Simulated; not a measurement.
## Tl (hcp)

Level of theory: DFT, PBE, scalar-relativistic, no spin polarisation; plane waves to 420 eV with PAW datasets, 14×14×8 k-mesh, Gaussian smearing of 0.05 eV; PAW files: the program's generated set soft_2.

```
CELL_PARAMETERS angstrom
3.64548 0.00000 0.00000
-1.82274 3.15708 0.00000
0.00000 0.00000 5.48157
ATOMIC_POSITIONS crystal
Tl 0.33333 0.66667 0.75000
Tl 0.66667 0.33333 0.25000
```

The database's entry of this formula in the relaxed cell's space group, P6_3/mmc, has axes of 3.456 × 3.456 × 5.525 Å and 28.57 Å³/atom (1963), the relaxed one 3.645 × 3.645 × 5.482 Å and 31.54.

Q: Which orbitals carry the states at the Fermi level, and how many states are there?

A: Within 0.1 eV of it: Tl 6p 78 %, Tl 6s 21 % (shares among the projected shells). The density of states at the Fermi level is about 0.84 states/eV per cell, averaged over 0.3 eV.

Density of states (tetrahedra, averaged over 0.5 eV; states/eV per cell of 2 atoms; energy in eV from the Fermi level; projections on Löwdin-orthogonalised atomic orbitals, summed over sites):

| E | total | Tl 6p | Tl 6s | Tl 5d |
| --- | --- | --- | --- | --- |
| -5.60 | 0.93 | 0.26 | 0.65 | 0.02 |
| -5.10 | 0.89 | 0.19 | 0.67 | 0.02 |
| -4.60 | 1.53 | 0.24 | 1.26 | 0.03 |
| -4.10 | 1.03 | 0.10 | 0.91 | 0.01 |
| -3.60 | 0.05 | 0.00 | 0.05 | 0.00 |
| -3.10 | 0.00 | 0.00 | 0.00 | 0.00 |
| -2.60 | 0.00 | 0.00 | 0.00 | 0.00 |
| -2.10 | 0.15 | 0.14 | 0.01 | 0.00 |
| -1.60 | 0.58 | 0.53 | 0.04 | 0.00 |
| -1.10 | 1.18 | 1.03 | 0.12 | 0.01 |
| -0.60 | 1.37 | 1.13 | 0.20 | 0.01 |
| -0.10 | 0.93 | 0.73 | 0.18 | 0.01 |
| 0.40 | 0.93 | 0.72 | 0.18 | 0.01 |
| 0.90 | 1.15 | 0.91 | 0.20 | 0.01 |
| 1.40 | 1.12 | 0.91 | 0.17 | 0.01 |
| 1.90 | 1.13 | 0.93 | 0.16 | 0.01 |
| 2.40 | 1.06 | 0.88 | 0.14 | 0.01 |
| 2.90 | 1.22 | 1.03 | 0.13 | 0.01 |

Scalar-relativistic only: spin–orbit splittings of the heavy atoms' levels are missing.

A run of the PBE single point behind this (2 atoms in its input) took 2.4 s of wall time on 8 threads (processor not recorded). The program was a development build.
